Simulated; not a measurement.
input.yaml

```yaml
crystal:
  lattice:
    - [-2.0348557806, 1.8878675132, 1.3420501156]
    - [1.8878675132, -2.0348557806, 1.3420501156]
    - [2.5781419634, 2.5781419634, -1.6112593967]
  atoms:
    - { symbol: Cr, position: [0.9874097015, 0.0125902985, 1.0], spin: 3.025 }
    - { symbol: Cr, position: [0.7625902985, 0.2374097015, 0.5], spin: -3.025 }
hamiltonian:
  xc: r2scan
  pseudopotentials:
    kind: paw
    paw:
      Cr: "pseudopotentials/Cr.paw"
basis:
  ecutwfc: 500
  fft_grid_basis: typed
kpoints:
  mp_grid: { grid: [15, 15, 10], shift: [0, 0, 0] }
magnetization:
  spin_polarized: true
scf:
  occupations: { method: fermi_dirac, width: 0.05 }
  lower_state_search: "off"
output:
  stress: true
  write_density: true
  write_potential: true
  elf: true
  volumetric_format: npy
```

Output

```
Engine: dft, x86_64-unknown-linux-gnu
Pseudopotentials: kind: paw
Pseudopotential: Cr, paw, valence charge 14, recommended cutoff 500 eV (meta_gga) 
Functional definition: r2SCAN
  parameter k0 = 0.174
  parameter k1 = 0.065
  parameter a1 = 4.9479
  exchange = r2scan_x(k0 = k0, k1 = k1, a1 = a1)
  correlation = r2scan_c
Crystal: 2 atoms, lattice volume = 26.216 Å³
Basis set: ecut = 500 eV, 657 PW (Γ), exchange–correlation on 96×96×120 points (64 copies of the dense FFT grid, shifted against one another)
Bands: 22, of which v1, the nominal top of the filled ones, is band 14 counted from 1 (13 counted from 0)
Symmetry: 2 space group operations
Space group: C2 (ITA 5), of the structure as read, at distance tolerance 3.0e-5 Å
Magnetic group: BNS 15.88 (UNI 95), of the structure as read, at distance tolerance 3.0e-5 Å
k-points: 608 of 2250 (time reversal used)
Non-local potential: Cr, projectors of the file, l = 0: 3, l = 1: 2, l = 2: 3, l = 3: 1
PAW form: soft (Blöchl's): semilocal exchange-correlation on the pseudo side does not see the compensation charge
PAW frozen core: Cr, regenerated for the run's functional (the file was generated under x = pbe(κ = 0.804, μ = 0.2195149727645171), c = pbe(β = 0.06672455060314922))
PAW one-centre angular grid: Cr, 590 points (default); XC on 160 Gauss nodes
Initial density: superposition of atomic densities (chi_scale 0.1, normalization cell)
Starting moments: Σ|m| = 6.05 μB on 2 of 2 sites
Starting magnetic order: antiferromagnet; an inversion exchanges its spin sublattices: spin-degenerate at every k-point
Initial wavefunctions: pseudopotential atomic-orbital guess
Functional: x = r2scan, c = r2scan; τ floored in thin density (d = 2e-4 eV/Å³)
SCF iter   1: F=-6760.555436 eV  HF=-6765.456830 eV  |F-HF|=4.90e0  |Δ(HF+E_count)|=         —  Δρ=9.54e-2 (↑9.54e-2 ↓9.54e-2)  dr2=6.60e0  dr2_τ=3.67e-2  dr2_m=4.30e-1  M=0.000 μB ∫|m|=4.361 μB  β_m=0.30  ethr=3.10e-3  ⟨swp⟩=4.2  Hψ=99222  notcnv=0
SCF iter   2: F=-6763.381403 eV  HF=-6764.064443 eV  |F-HF|=6.83e-1  |Δ(HF+E_count)|=    1.39e0  Δρ=4.19e-2 (↑4.19e-2 ↓4.19e-2)  dr2=1.57e0  dr2_τ=1.70e-2  dr2_m=3.74e-2  M=-0.000 μB ∫|m|=4.929 μB  β_m=0.30  ethr=3.10e-3  ⟨swp⟩=2.8  Hψ=64155  notcnv=0  defer=2414
Mixer restart at iter 2: flushing history
spin-set hold released at iteration 2 (the charge has settled, or the pull on large starting moments outlasts its swing): the magnetisation degrees of freedom join the quasi-Newton model from the next iteration; the mixer history was flushed
SCF iter   3: F=-6763.986082 eV  HF=-6763.962791 eV  |F-HF|=2.33e-2  |Δ(HF+E_count)|=   1.02e-1  Δρ=1.72e-2 (↑1.72e-2 ↓1.72e-2)  dr2=1.48e-1  dr2_τ=4.79e-3  dr2_m=1.90e-2  M=0.000 μB ∫|m|=5.209 μB  β_m=0.30  ethr=3.10e-3  ⟨swp⟩=2.5  Hψ=51763  notcnv=0  defer=2410  κ⁻¹=1.0e0(r=1)
SCF iter   4: F=-6764.013437 eV  HF=-6763.995569 eV  |F-HF|=1.79e-2  |Δ(HF+E_count)|=   3.28e-2  Δρ=1.36e-2 (↑1.36e-2 ↓1.36e-2)  dr2=3.57e-2  dr2_τ=1.89e-3  dr2_m=2.44e-2  M=-0.000 μB ∫|m|=5.299 μB  β_m=0.30  ethr=5.27e-4  ⟨swp⟩=2.6  Hψ=44900  notcnv=0  defer=2402  κ⁻¹=1.0e-2(r=2)
```

The run was cut off at its time limit.

Timing: the r2SCAN equation of state behind this (2 atoms in its input) was stopped at its time limit after 1.7 min of wall time on one thread of Intel Xeon Platinum 8259CL (Skylake/Cascade Lake). Launch command: `dft run input.yaml --threads 1 --pin off --max-ram 3584MiB --backend cpu --events-out ev --progress --plain --runs-dir out`. The host was shared, and the program was a development build.
